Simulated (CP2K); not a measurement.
# TiAs (P4/mmm) in CP2K: reference runs

Aim: a first look at TiAs with PBE, on the cell as given and on a disturbed one.

All numbers are computed with CP2K 2026.2; they aren't measurements. Logs are shortened: lines on timing, memory, paths and dates and some standing lists are left out, and cuts for length are marked.

## Step 1: Starting point

The structure is tetragonal, space group P4/mmm (No. 123). The conventional cell has a = 3.586 Å, b = 3.586 Å, c = 2.809 Å, α = 90.00°, β = 90.00°, γ = 90.00°. Ti (site symmetry 4/mmm) is surrounded by 4 As at 2.54 Å and 2 Ti at 2.81 Å. As (site symmetry 4/mmm) is surrounded by 4 Ti at 2.54 Å and 2 As at 2.81 Å.

The cell was built by a generator and needn't be a form met in nature.

## Step 2: Single point, PBE

tias_scf.inp

```
&GLOBAL
  PROJECT tias_scf
  RUN_TYPE ENERGY_FORCE
  PRINT_LEVEL LOW
&END GLOBAL
&FORCE_EVAL
  METHOD QS
  STRESS_TENSOR ANALYTICAL
  &DFT
    BASIS_SET_FILE_NAME BASIS_MOLOPT_UZH
    POTENTIAL_FILE_NAME POTENTIAL_UZH
    &MGRID
      CUTOFF 450
      REL_CUTOFF 60
      NGRIDS 5
    &END MGRID
    &QS
      METHOD GPW
      EPS_DEFAULT 1.0E-10
    &END QS
    &KPOINTS
      SCHEME MONKHORST-PACK 8 8 9
      GAMMA_CENTERED T
      SYMMETRY T
      SYMMETRY_BACKEND SPGLIB
    &END KPOINTS
    &SCF
      SCF_GUESS ATOMIC
      EPS_SCF 1.0E-6
      MAX_SCF 100
      ADDED_MOS 13
      CHOLESKY OFF
      EPS_EIGVAL 1.0E-7
      &DIAGONALIZATION ON
        ALGORITHM STANDARD
      &END DIAGONALIZATION
      &MIXING ON
        METHOD BROYDEN_MIXING
        ALPHA 0.4
        BETA 1.5
        NBUFFER 8
      &END MIXING
      &SMEAR ON
        METHOD FERMI_DIRAC
        ELECTRONIC_TEMPERATURE [K] 580.226
      &END SMEAR
    &END SCF
    &XC
      &XC_FUNCTIONAL PBE
      &END XC_FUNCTIONAL
    &END XC
    &PRINT
      &KPOINTS ON
      &END KPOINTS
      &MULLIKEN ON
      &END MULLIKEN
      &MO ON
        ENERGIES T
        OCCUPATION_NUMBERS T
        &EACH
          QS_SCF 0
        &END EACH
        ADD_LAST NUMERIC
      &END MO
      &LOWDIN ON
      &END LOWDIN
      &HIRSHFELD ON
        SHAPE_FUNCTION DENSITY
      &END HIRSHFELD
    &END PRINT
  &END DFT
  &SUBSYS
    &CELL
      A 3.5863300000 0.0000000000 0.0000000000
      B 0.0000000000 3.5863300000 0.0000000000
      C 0.0000000000 0.0000000000 2.8093200000
      PERIODIC XYZ
    &END CELL
    &COORD
      SCALED
      Ti  0.0000000000 0.0000000000 0.0000000000
      As  0.5000000000 0.5000000000 0.0000000000
    &END COORD
    &KIND Ti
      BASIS_SET TZVP-MOLOPT-PBE-GTH-q12
      POTENTIAL GTH-PBE-q12
    &END KIND
    &KIND As
      BASIS_SET TZVP-MOLOPT-PBE-GTH-q5
      POTENTIAL GTH-PBE-q5
    &END KIND
    &PRINT
      &ATOMIC_COORDINATES ON
      &END ATOMIC_COORDINATES
      &CELL ON
      &END CELL
      &SYMMETRY ON
      &END SYMMETRY
    &END PRINT
  &END SUBSYS
  &PRINT
    &FORCES ON
    &END FORCES
    &STRESS_TENSOR ON
    &END STRESS_TENSOR
  &END PRINT
&END FORCE_EVAL
```

Potentials or basis: POTENTIAL_UZH Ti GTH-PBE-q12, As GTH-PBE-q5; TZVP-MOLOPT-PBE-GTH basis.

On the command line:

```bash
> OMP_NUM_THREADS=1 cp2k.psmp -i tias_scf.inp -o tias_scf.out
```

tias_scf.out:

```text

 CP2K| version string:                                       CP2K version 2026.2
 CP2K| Input file name                                              tias_scf.inp

 GLOBAL| Force Environment number                                              1
 GLOBAL| Basis set file name                                    BASIS_MOLOPT_UZH
 GLOBAL| Potential file name                                       POTENTIAL_UZH
 GLOBAL| MM Potential file name                                     MM_POTENTIAL
 GLOBAL| Coordinate file name                                      __STD_INPUT__
 GLOBAL| Method name                                                        CP2K
 GLOBAL| Project name                                                   tias_scf
 GLOBAL| Run type                                                   ENERGY_FORCE
 GLOBAL| FFT library                                                       FFTW3
[... 8 lines left out ...]
 GLOBAL| CPU model name                                                  UNKNOWN

 CELL| Volume [angstrom^3]:                                            36.132808
 CELL| Vector a [angstrom]:       3.586     0.000     0.000   |a| =     3.586330
 CELL| Vector b [angstrom]:       0.000     3.586     0.000   |b| =     3.586330
 CELL| Vector c [angstrom]:       0.000     0.000     2.809   |c| =     2.809320
 CELL| Angle (b,c), alpha [degree]:                                    90.000000
 CELL| Angle (a,c), beta  [degree]:                                    90.000000
 CELL| Angle (a,b), gamma [degree]:                                    90.000000
 CELL| Numerically orthorhombic:                                             YES
 CELL| Periodicity                                                           XYZ

 CELL_REF| Volume [angstrom^3]:                                        36.132808
 CELL_REF| Vector a [angstrom     3.586     0.000     0.000   |a| =     3.586330
 CELL_REF| Vector b [angstrom     0.000     3.586     0.000   |b| =     3.586330
 CELL_REF| Vector c [angstrom     0.000     0.000     2.809   |c| =     2.809320
 CELL_REF| Angle (b,c), alpha [degree]:                                90.000000
 CELL_REF| Angle (a,c), beta  [degree]:                                90.000000
 CELL_REF| Angle (a,b), gamma [degree]:                                90.000000
 CELL_REF| Numerically orthorhombic:                                         YES
 CELL_REF| Periodicity                                                       XYZ

[... 8 lines left out ...]
 TOTAL NUMBERS AND MAXIMUM NUMBERS

  Total number of            - Atomic kinds:                                   2
                             - Atoms:                                          2
                             - Shell sets:                                     2
                             - Shells:                                        18
                             - Primitive Cartesian functions:                 10
                             - Cartesian basis functions:                     59
                             - Spherical basis functions:                     52

  Maximum angular momentum of- Orbital basis functions:                        3
                             - Local part of the GTH pseudopotential:          2
                             - Non-local part of the GTH pseudopotential:      4

 MODULE QUICKSTEP: ATOMIC COORDINATES IN ANGSTROM

   Atom Kind Element         X             Y             Z       Z(eff)     Mass
      1    1 Ti   22      0.000000      0.000000      0.000000  12.0000  47.8670
      2    2 As   33      1.793165      1.793165      0.000000   5.0000  74.9216

 Crystal Symmetry Information
       International Symbol:                                              P4/mmm
       Point Group Symbol:                                                 4/mmm
       Schoenflies Symbol:                                                 D4h^1
       Number of Symmetry Operations:                                         16

 SCF PARAMETERS         Density guess:                                    ATOMIC
                        --------------------------------------------------------
                        max_scf:                                             100
[... 7 lines left out ...]
                        --------------------------------------------------------
                        level_shift [a.u.]:                             0.000000
                        added MOs                                        13    0
                        --------------------------------------------------------
                        Mixing method:                            BROYDEN_MIXING
                                                charge density mixing in g-space
                        --------------------------------------------------------
                        Smear method:                                FERMI_DIRAC
                        Electronic temperature [K]:                        580.2
                        Electronic temperature [a.u.]:                  1.84E-03
[... 17 lines left out ...]
 BRILLOUIN|     1           0.01389       -0.37500       -0.37500       -0.44444
 BRILLOUIN|     2           0.01389       -0.37500       -0.37500       -0.33333
 BRILLOUIN|     3           0.01389       -0.37500       -0.37500       -0.22222
 BRILLOUIN|     4           0.01389       -0.37500       -0.37500       -0.11111
 BRILLOUIN|     5           0.00694       -0.37500       -0.37500        0.00000
 BRILLOUIN|     6           0.02778       -0.37500       -0.25000       -0.44444
[... 32 lines left out ...]
 BRILLOUIN|    39           0.01389       -0.25000        0.00000       -0.11111
 BRILLOUIN|    40           0.00694       -0.25000        0.00000        0.00000
 [... further k-points ...]
 *******************************************************************************

 Extrapolation method: initial_guess

 Number of electrons:                                                         17
 Number of occupied orbitals:                                                  9
 Number of molecular orbitals:                                                22

 Number of orbital functions:                                                 52
 Number of independent orbital functions:                                     52

 SCF WAVEFUNCTION OPTIMIZATION

  Step     Update method      Time    Convergence         Total energy    Change
  ------------------------------------------------------------------------------
     1 NoMix/Diag. 0.40E+00    3.6     0.98799759       -64.8197667643 -6.48E+01
     2 Broy./Diag. 0.40E+00    2.6     0.01429818       -64.6531431972  1.67E-01
     3 Broy./Diag. 0.40E+00    2.6     0.02914183       -64.4350036473  2.18E-01
     4 Broy./Diag. 0.40E+00    2.6     0.02067195       -64.3473107744  8.77E-02
     5 Broy./Diag. 0.40E+00    2.7     0.00307022       -64.3877534117 -4.04E-02
     6 Broy./Diag. 0.40E+00    2.6     0.00146423       -64.3890172114 -1.26E-03
     7 Broy./Diag. 0.40E+00    2.7     0.00069098       -64.3915953842 -2.58E-03
     8 Broy./Diag. 0.40E+00    2.6     0.00010579       -64.3925926879 -9.97E-04
     9 Broy./Diag. 0.40E+00    2.7     0.00009102       -64.3928830161 -2.90E-04
    10 Broy./Diag. 0.40E+00    2.6     0.00000726       -64.3929899428 -1.07E-04
    11 Broy./Diag. 0.40E+00    2.7     0.00000687       -64.3930236179 -3.37E-05
    12 Broy./Diag. 0.40E+00    2.7     0.00000142       -64.3930300875 -6.47E-06
    13 Broy./Diag. 0.40E+00    2.6     0.00000066       -64.3930303246 -2.37E-07

  *** SCF run converged in    13 steps ***

  Electronic density on regular grids:        -17.0000000000        0.0000000000
  Core density on regular grids:               16.9999999984       -0.0000000016
  Total charge density on r-space grids:       -0.0000000016
  Total charge density g-space grids:          -0.0000000016

  Overlap energy of the core charge distribution:               0.00000000000811
  Self energy of the core charge distribution:               -120.17325962356405
  Core Hamiltonian energy:                                     30.38841187141610
  Hartree energy:                                              34.36530673450263
  Exchange-correlation energy:                                 -8.97277569935165
  Electronic entropic energy:                                  -0.00071360660148
  Fermi energy:                                                 0.33898359420222

  Total energy:                                               -64.39303032456671
  Total energy (extrapolated to T->0):                        -64.39267352126596

 MO| EIGENVALUES AND OCCUPATION NUMBERS FOR K POINT 1
 MO|
 MO|  Index      Eigenvalue [a.u.]        Eigenvalue [eV]             Occupation
 MO|      1              -1.758913             -47.862455               2.000000
 MO|      2              -0.892347             -24.281996               2.000000
 MO|      3              -0.891826             -24.267820               2.000000
 MO|      4              -0.891814             -24.267496               2.000000
 MO|      5              -0.015230              -0.414426               2.000000
 MO|      6               0.173619               4.724417               2.000000
[... 378 lines left out ...]
 MO|     21               1.053382              28.663995               0.000000
 MO|     22               1.131591              30.792167               0.000000
 MO| Sum:                                                              16.000002
 MO| E(Fermi):            0.338984 a.u.          9.224213 eV

 [... the levels of further k-points ...]

 !-----------------------------------------------------------------------------!
                     Mulliken Population Analysis

 #  Atom  Element  Kind  Atomic population                           Net charge
       1     Ti       1         11.954696                              0.045304
       2     As       2          5.045304                             -0.045304
 # Total charge                             17.000000                 -0.000000

 !-----------------------------------------------------------------------------!

 !-----------------------------------------------------------------------------!
                           Hirshfeld Charges

  #Atom  Element  Kind  Ref Charge     Population                    Net charge
      1       Ti     1      12.000         11.948                         0.052
      2       As     2       5.000          5.052                        -0.052

  Total Charge                                                           -0.000
 !-----------------------------------------------------------------------------!

 LOWDIN POPULATION ANALYSIS

 #  Atom  Element  Kind  Atomic population                           Net charge
       1     Ti       1         13.068176                             -1.068176
       2     As       2          3.931824                              1.068176
 # Total charge                             17.000000                 -0.000000

 ENERGY| Total FORCE_EVAL ( QS ) energy [hartree]            -64.393030785643774

 FORCES| Atomic forces [hartree/bohr]
 FORCES|   Atom     x               y               z               |f|
 FORCES|      1  3.54660905E-10  3.54649375E-10  3.64206808E-10   6.19844445E-10
 FORCES|      2 -1.51553397E-12 -1.50559134E-12 -2.48859231E-11   2.49774462E-11
 FORCES| Sum     3.53145371E-10  3.53143784E-10  3.39320885E-10
 FORCES| Total atomic force                                       6.03788745E-10

 STRESS| Analytical stress tensor [bar]
 STRESS|                        x                   y                   z
 STRESS|      x        5.16644433620E+04   2.21021345395E-04   1.77841766571E-04
 STRESS|      y        2.21021345395E-04   5.16644433619E+04   1.77638244863E-04
 STRESS|      z        1.77841766571E-04   1.77638244863E-04   6.60010394584E+04
 STRESS| 1/3 Trace                                             5.64433087274E+04
 STRESS| Determinant                                           1.76170945259E+14

 STRESS| Eigenvectors and eigenvalues of the analytical stress tensor [bar]
 STRESS|                        1                   2                   3
 STRESS| Eigenvalues   5.16644431409E+04   5.16644435830E+04   6.60010394584E+04
 STRESS|      x          -0.707079347830      0.707134213479      0.000000012405
 STRESS|      y           0.707134213479      0.707079347830      0.000000012391
 STRESS|      z           0.000000000009     -0.000000017533      1.000000000000
```

Wall time 42 s (1 thread of Arm Neoverse V2, shared host); peak memory 0.28 GiB.

Results:

```
Free energy            : -1752.2235 eV
Pressure               : 5.6 GPa
Band gap on the k mesh : none (metal or under the smearing width)
Mulliken charges       : Ti +0.05; As -0.05 e
Hirshfeld charges      : Ti +0.05; As -0.05 e
```

Caveat: Mulliken charges move with the basis; the basis of atomic orbitals isn't converged, which shifts pressures, moduli and gaps.

## Step 3: Single point, PBE (atoms moved at random, drawn with an rms of 0.05 Å)

tias_scf.inp: that of step 2 with these lines changed.

```diff
@@ -14,3 +14,3 @@
       REL_CUTOFF 60
-      NGRIDS 5
+      NGRIDS 4
     &END MGRID
@@ -79,5 +79,4 @@
     &COORD
-      SCALED
-      Ti  0.0000000000 0.0000000000 0.0000000000
-      As  0.5000000000 0.5000000000 0.0000000000
+      Ti  0.0243404217 0.0111678316 0.0052450004
+      As  1.7483717383 1.8002372428 0.0237528006
     &END COORD
@@ -96,4 +95,2 @@
       &END CELL
-      &SYMMETRY ON
-      &END SYMMETRY
     &END PRINT
```

Potentials or basis: POTENTIAL_UZH Ti GTH-PBE-q12, As GTH-PBE-q5; TZVP-MOLOPT-PBE-GTH basis.

On the command line:

```bash
> OMP_NUM_THREADS=1 cp2k.psmp -i tias_scf.inp -o tias_scf.out
```

tias_scf.out:

```text

 CP2K| version string:                                       CP2K version 2026.2
 CP2K| Input file name                                              tias_scf.inp

 GLOBAL| Force Environment number                                              1
 GLOBAL| Basis set file name                                    BASIS_MOLOPT_UZH
 GLOBAL| Potential file name                                       POTENTIAL_UZH
 GLOBAL| MM Potential file name                                     MM_POTENTIAL
 GLOBAL| Coordinate file name                                      __STD_INPUT__
 GLOBAL| Method name                                                        CP2K
 GLOBAL| Project name                                                   tias_scf
 GLOBAL| Run type                                                   ENERGY_FORCE
 GLOBAL| FFT library                                                       FFTW3
[... 8 lines left out ...]
 GLOBAL| CPU model name                                                  UNKNOWN

 CELL| Volume [angstrom^3]:                                            36.132808
 CELL| Vector a [angstrom]:       3.586     0.000     0.000   |a| =     3.586330
 CELL| Vector b [angstrom]:       0.000     3.586     0.000   |b| =     3.586330
 CELL| Vector c [angstrom]:       0.000     0.000     2.809   |c| =     2.809320
 CELL| Angle (b,c), alpha [degree]:                                    90.000000
 CELL| Angle (a,c), beta  [degree]:                                    90.000000
 CELL| Angle (a,b), gamma [degree]:                                    90.000000
 CELL| Numerically orthorhombic:                                             YES
 CELL| Periodicity                                                           XYZ

 CELL_REF| Volume [angstrom^3]:                                        36.132808
[... 563 lines left out ...]

 !-----------------------------------------------------------------------------!

 !-----------------------------------------------------------------------------!
                           Hirshfeld Charges

  #Atom  Element  Kind  Ref Charge     Population                    Net charge
      1       Ti     1      12.000         11.948                         0.052
      2       As     2       5.000          5.052                        -0.052

  Total Charge                                                           -0.000
 !-----------------------------------------------------------------------------!

 LOWDIN POPULATION ANALYSIS

 #  Atom  Element  Kind  Atomic population                           Net charge
       1     Ti       1         13.069270                             -1.069270
       2     As       2          3.930730                              1.069270
 # Total charge                             17.000000                  0.000000

 ENERGY| Total FORCE_EVAL ( QS ) energy [hartree]            -64.392129990876441

 FORCES| Atomic forces [hartree/bohr]
 FORCES|   Atom     x               y               z               |f|
 FORCES|      1 -1.40771425E-02 -1.27697125E-03 -9.89353772E-04   1.41695243E-02
 FORCES|      2  1.35048992E-02  8.14056323E-04  6.71202402E-04   1.35460512E-02
 FORCES| Sum    -5.72243315E-04 -4.62914928E-04 -3.18151371E-04
 FORCES| Total atomic force                                       8.01855933E-04

 STRESS| Analytical stress tensor [bar]
 STRESS|                        x                   y                   z
 STRESS|      x        5.45779317124E+04   6.21616576021E+02   9.79846400820E+02
 STRESS|      y        6.21616576021E+02   5.86901064341E+04   5.89867434831E+01
 STRESS|      z        9.79846400820E+02   5.89867434831E+01   6.60407716711E+04
 STRESS| 1/3 Trace                                             5.97696032725E+04
 STRESS| Determinant                                           2.11458799204E+14

 STRESS| Eigenvectors and eigenvalues of the analytical stress tensor [bar]
 STRESS|                        1                   2                   3
 STRESS| Eigenvalues   5.44066286471E+04   5.87765806865E+04   6.61256004840E+04
 STRESS|      x           0.986432122995      0.140243731941      0.085342617574
 STRESS|      y          -0.142016489265      0.989750056445      0.015038036540
 STRESS|      z          -0.082358870196     -0.026954061243      0.996238171866
```

Run time: 58 s. Hardware: 1 thread of Arm Neoverse V2, shared host; peak memory 0.32 GiB.

What came out:

```yaml
Free_energy: -1752.1990 eV
Pressure: 6.0 GPa
Largest_force: 0.729 eV/Å
Band_gap_on_the_k_mesh: none (metal or under the smearing width)
Mulliken_charges: Ti +0.04; As -0.04 e
Hirshfeld_charges: Ti +0.05; As -0.05 e
```

Forces in eV/Å, atoms in the order of the input:
```
Ti  -0.724 -0.066 -0.051
As   0.694  0.042  0.035
```

Levels at points of the mesh, in eV from the Fermi level:
| k point | band 5 | band 6 | band 7 | band 8 | band 9 | band 10 | band 11 | band 12 |
| --- | --- | --- | --- | --- | --- | --- | --- | --- |
| (0.00, 0.00, 0.00) | -13.38 | -1.91 | -1.64 | -1.42 | -1.21 | 0.26 | 2.10 | 2.11 |
| (0.00, 0.50, 0.00) | -12.20 | -6.54 | -3.41 | -1.30 | 1.22 | 1.33 | 2.17 | 4.21 |
| (0.50, 0.00, 0.00) | -12.20 | -6.54 | -3.43 | -1.30 | 1.22 | 1.34 | 2.17 | 4.37 |
| (0.50, 0.50, 0.00) | -12.02 | -4.74 | -4.74 | -1.45 | 1.56 | 1.77 | 1.78 | 1.90 |

Caveat: Mulliken charges move with the basis; the basis of atomic orbitals isn't converged, which shifts pressures, moduli and gaps.
